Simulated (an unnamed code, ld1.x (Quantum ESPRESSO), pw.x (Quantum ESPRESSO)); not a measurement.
**From atom to crystal: ultrasoft potential for Si (Z = 14)**

ld1.x (Quantum ESPRESSO) 7.5 input, shortened:

```
&input
   title='Si', zed=14., rel=1, dft='PBE', iswitch=3,
   config='[Ne] 3s2 3p1 3d-2'
 /
 &inputp
   pseudotype=3, tm=.true., lloc=-1, rcloc=1.70,
   nlcc=.false.
 /
6
3S  1  0   2.00   0.00  1.35  1.85  0.0
3S  1  0   0.00  -0.45  1.35  1.85  0.0
3P  2  1   1.00   0.00  1.65  1.95  0.0
3P  2  1   0.00   2.25  1.65  1.95  0.0
3D  3  2  -2.00   0.35  2.00  2.35  0.0
3D  3  2  -2.00   1.00  2.00  2.35  0.0
 &test
   configts(1)='3s2 3p1'
 /
```

Atomic tests: cutoffs needed: 8 Ry and 12 Ry (the cutoffs (Ry, on a coarse ladder) from which the occupation-weighted sum of valence levels, in a spherical-Bessel basis at the reference potential, stays within 10 and 1 mRy of its value at 400 Ry); ghost test: no extra level below or beside the all-electron valence levels (s, p, d, f tested) (spherical-Bessel basis up to 400 Ry, 20 bohr box); largest excitation error: +57 meV (all-electron minus pseudo) for 3s1 3p0, out of 7 test configurations.

Crystal test: bcc Si in pw.x 7.5, no spin, 15³ k-points, Fermi–Dirac smearing 0.01 Ry, cutoffs 40/600 Ry. The reference is all-electron LAPW (unnamed code) with the same functional, mesh and smearing; V0 and B0 come from Birch–Murnaghan fits to the pressures at five volumes. Errors are pseudo minus all-electron; Δ is the rms difference of the E(V) curves that follow from these fits, minima aligned, over ±6 % about the mean V0. Mesh and smearing are coarse, so the numbers serve the comparison and aren't converged zero-temperature values; the lattice is a test structure that the element need not adopt.

All-electron: a0 = 3.083 Å (V0 = 14.65 Å³/atom), B0 = 93.0 GPa.

Task: How far does the potential miss the all-electron equation of state?

Result: mean pressure error (GPa): +1.25; a0 (Å): 3.096; a0 error (%): +0.43; B0 error (%): -1.5; Δ (meV/atom): 3.9.

```tsv
V (Å³/atom)	P all-electron (GPa)	P pseudo (GPa)
13.863	5.77	7.22
14.228	2.88	4.22
14.593	0.35	1.59
14.958	-1.86	-0.72
15.323	-3.80	-2.74
```

Task: At the middle volume, how do free energy and pressure move when the wave cutoff is lowered (ecutrho held at 600 Ry)?

Result:

```tsv
cutoff (Ry)	shift of F (meV/atom)	shift of P (GPa)
18	+19.1	+0.22
24	+7.8	-0.07
32	+1.2	-0.03
```

The run at the middle volume (120 k-points, 6 iterations) took about 9 s on one core of a shared host (Neoverse-V1, 32 threads, 247 GiB, load 22).
